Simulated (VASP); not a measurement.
CrI2, 3 atoms in the cell. The structure is cubic, space group Fm-3m (No. 225). The conventional cell has a = 7.190 Å, b = 7.190 Å, c = 7.190 Å, α = 90.00°, β = 90.00°, γ = 90.00°. Around Cr (site symmetry m-3m) lie 8 I at 3.11 Å. I (site symmetry -43m) is surrounded by 4 Cr at 3.11 Å. Measurements of this composition are mostly on another form, of space group No. 36.

- Program: VASP 6.6.1
- Task: single point
- Functional: PBEsol
- Potentials or basis: VASP PAW PBE potentials, release 64 (Cr_pv, I)
- Cutoff: 520 eV
- k mesh: 5 × 5 × 5
- Occupations: gaussian, width 0.05 eV
- Spin: collinear spin, ferromagnetic start
- Starting moments: [3.0, 0.0, 0.0] μB
- Hubbard terms: Cr d U = 4 eV
- Further INCAR settings: ALGO = Normal; EDIFF = 1e-06; NBANDS = 24

Potentials or basis: VASP PAW PBE potentials, release 64 (Cr_pv, I).

Run with:

```bash
$ cat potpaw_PBE.64/Cr_pv/POTCAR potpaw_PBE.64/I/POTCAR > POTCAR
$ mpirun -np 1 vasp_std > vasp.out
```

Hardware: 1 thread of Intel(R) Xeon(R) Platinum 8259CL CPU @ 2.50GHz (Skylake/Cascade Lake) (shared host).

Question: How long does it take, and how much memory?

Answer: Wall time 75 s on 1 thread of Intel(R) Xeon(R) Platinum 8259CL CPU @ 2.50GHz (Skylake/Cascade Lake), with other jobs on the host, peak memory 0.29 GiB. Counts: scf iterations 17, k points 10.
